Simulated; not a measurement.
**Two states of SrFeO$_{3}$**

```xyz
10
Lattice="0.0000 3.8894 3.8894 3.8894 0.0000 3.8894 3.8894 3.8894 0.0000" Properties=species:S:1:pos:R:3 pbc="T T T"
Fe    0.0000    0.0000    0.0000
Fe    3.8894    3.8894    3.8894
O     1.9447    3.8894    3.8894
O     5.8341    3.8894    3.8894
O     3.8894    1.9447    3.8894
O     3.8894    5.8341    3.8894
O     3.8894    3.8894    1.9447
O     3.8894    3.8894    5.8341
Sr    1.9447    1.9447    1.9447
Sr    5.8341    5.8341    5.8341
```

Single point with PBE, with U_eff = 5.26 eV on Fe d (all-electron-ortho-atomic projectors). Cutoff 420 eV, PAW datasets, 5×5×5 Γ-centred k mesh, fermi-dirac filling (width 0.0137 eV).

State A: Fe1 up, Fe2 up (collinear spin). State B: no moments (no spin polarisation).

Question: Compare the two self-consistent states.

Answer: State A is lower by 513.1 meV an atom at zero smearing.

```tsv
state	free energy (meV/atom)	largest moment in a small sphere (μB)	net moment (μB/cell)	gap on mesh (eV)	pressure (GPa)	largest force (eV/Å)
A	0.0	3.60	8.42	metal	2.8	0.00
B	513.0	0.00	0.00	metal	-7.0	0.00
```

Origin: a known structure type with other elements, at an estimated volume, so it need not be a known compound. Caveats: another magnetic order, which this cell may not hold, can open a gap.

Timing: of two timed runs behind this (inputs of 10 atoms), the shorter needed 46 s of wall time and the longer 90 s, on 2 threads (processor not recorded). The program was a development build.
